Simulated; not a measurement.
Level of theory: DFT PBE, scalar-relativistic, plane waves, PAW. Settings: cutoff 420 eV, Γ-centred meshes spaced at most about 0.3 Å⁻¹, and about 0.25 Å⁻¹ or finer for metals (2π included), Gaussian smearing. No spin polarisation in the final relaxations.

Temperature and zero-point effects are left out.

Two relaxed structures of Si₂Sn:

A.

Space group P-3m1 (No. 164). a = 4.149 Å, b = 4.149 Å, c = 10.174 Å, α = 90.00°, β = 90.00°, γ = 120.00°
```csv
atom,site,symmetry,x,y,z
Si,2d,3m.,0.3333,0.6667,0.5346
Si,2d,3m.,0.6667,0.3333,0.2332
Sn,2c,3m.,0.0000,0.0000,0.8597
```

B.

Space group C2/m (No. 12). a = 4.788 Å, b = 4.786 Å, c = 5.533 Å, α = 90.00°, β = 108.26°, γ = 90.00°
```tsv
atom	site	symmetry	x	y	z
Si	4i	m	0.2759	0.0000	0.5690
Sn	2a	2/m	0.0000	0.0000	0.0000
```

Question: Which is lower in energy, and by how much?

Answer: A is lower, by 253 meV/atom. A has Si and Sn ordered on diamond sites, space group P-3m1 (No. 164), 25.3 Å³/atom and no gap on its mesh; B has Si and Sn ordered on bcc sites, space group C2/m (No. 12), 20.1 Å³/atom and no gap. Counting Si atoms around Sn (those within 1.25 times the shortest such distance or 1.15 times the sum of covalent radii; the shortest distance is added where it is long for a bond), A has Sn 3 and B has Sn 10 from 3.0 Å. The lower one is the more open, so pressure narrows the difference. Even the lower one lies +0.13 eV/atom against the reference forms of the elements (uncorrected), so neither is stable at this level. In A, Si on its first site is surrounded by 4 Si at 2.36–2.50 Å; Si on its second site is surrounded by 1 Si at 2.36 Å and 3 Sn at 2.57 Å; Sn is surrounded by 3 Si at 2.57 Å and 1 Sn at 2.86 Å. In B, Si is surrounded by 4 Si at 2.49–2.51 Å, 2 Sn at 3.01–3.07 Å, 2 Sn at 3.31 Å, 4 Si at 3.38 Å and 1 Sn at 3.54 Å; Sn is surrounded by 4 Si at 3.01–3.07 Å, 4 Si at 3.31 Å, 4 Sn at 3.38 Å and 2 Si at 3.54 Å. Both come from invented guesses.

The zero gap of P-3m1 may come from the functional, which often closes small gaps. Cells relaxed within their symmetry can be saddle points.

Of two of the runs behind this (PBE cell relaxation; inputs of 3 to 6 atoms), the shorter needed 1.7 min of wall time and the longer 2.7 min, on one thread of Arm Neoverse V1. Launch command: `dft run input.yaml --threads 1 --pin off --max-ram 2560MiB --backend cpu --events-out ev --progress --plain --runs-dir out`. The hosts were shared, and the program was a development build.
